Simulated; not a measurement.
All numbers below come from DFT PBE, scalar-relativistic, plane waves, PAW. All cells share a 420 eV cutoff and Γ-centred k meshes spaced at most about 0.3 Å⁻¹ (about 0.25 or finer for metals, 2π included). Collinear spin in cells that started with moments and kept them past the coarse steps, no spin elsewhere.

Temperature and zero-point effects are left out.

Compare these two cells of Mg₃NiS₄, each relaxed at this level.

A. (site moments Ni 1.3 μB)

```yaml
crystal:
  lattice:
    - [5.58106, 0.00000, 0.00000]
    - [0.00000, 5.58106, 0.00000]
    - [0.00000, 0.00000, 5.58106]
  atoms:
    - { symbol: Mg, position: [0.50000, 0.00000, 0.00000] }
    - { symbol: Mg, position: [0.00000, 0.00000, 0.50000] }
    - { symbol: Mg, position: [0.00000, 0.50000, 0.00000] }
    - { symbol: Ni, position: [0.50000, 0.50000, 0.50000] }
    - { symbol: S, position: [0.73827, 0.26173, 0.73827] }
    - { symbol: S, position: [0.73827, 0.73827, 0.26173] }
    - { symbol: S, position: [0.26173, 0.26173, 0.26173] }
    - { symbol: S, position: [0.26173, 0.73827, 0.73827] }
```

B. (no spin)

```yaml
crystal:
  lattice:
    - [3.63701, 0.00000, 0.00000]
    - [0.00000, 3.63701, 0.00000]
    - [0.00000, 0.00000, 10.11530]
  atoms:
    - { symbol: Mg, position: [0.00000, 0.00000, 0.75805] }
    - { symbol: Mg, position: [0.00000, 0.00000, 0.24195] }
    - { symbol: Mg, position: [0.50000, 0.50000, 0.50000] }
    - { symbol: Ni, position: [0.50000, 0.50000, 0.00000] }
    - { symbol: S, position: [0.00000, 0.00000, 0.00000] }
    - { symbol: S, position: [0.50000, 0.50000, 0.23361] }
    - { symbol: S, position: [0.00000, 0.00000, 0.50000] }
    - { symbol: S, position: [0.50000, 0.50000, 0.76639] }
```

Question: Which would you expect to be lower, and how large is the difference?

Answer: B is lower, by 38 meV/atom. A has Mg and Ni ordered on zinc blende sites, space group P-43m (No. 215), 21.7 Å³/atom and no gap on its mesh; B has Mg and Ni ordered on rock salt sites, space group P4/mmm (No. 123), 16.7 Å³/atom and no gap. Counting S atoms around Mg and Ni (those within 1.25 times the shortest such distance or 1.15 times the sum of covalent radii, 1.27 where that leaves under three), A has Mg 4, Ni 4 and B has Mg 6, Ni 6. Their magnetic states differ too. The denser one is the lower, and pressure would at first widen the difference. In A, Mg has 4 S at 2.46 Å; around Ni lie 4 S at 2.30 Å; S is surrounded by 1 Ni at 2.30 Å and 3 Mg at 2.46 Å. In B, Mg on a site of symmetry 4mm is surrounded by 6 S at 2.45–2.61 Å; around Ni lie 2 S at 2.36 Å and 4 S at 2.57 Å; around S on a site of symmetry 4/mmm lie 2 Mg at 2.45 Å and 4 Ni at 2.57 Å; 3 more sites not described. Both come from invented guesses.

No Hubbard U is applied to the 3d shell of Ni. Another magnetic order may lie lower. Trial moments died out on the coarse mesh in P4/mmm; another magnetic start might hold. Cells relaxed within their symmetry can be saddle points.

Wall times with 8 atoms in the input, where recorded: PBE single point, 6.8 s; PBE cell relaxation (2 runs), 32 to 58 s each. They ran on one thread of AMD EPYC 9R45 (Zen 5). Launch command: `dft run input.yaml --threads 1 --pin off --max-ram 2560MiB --backend cpu --events-out ev --progress --plain --runs-dir out`. Each time covers all that its run computed. The hosts were shared, and the program was a development build.
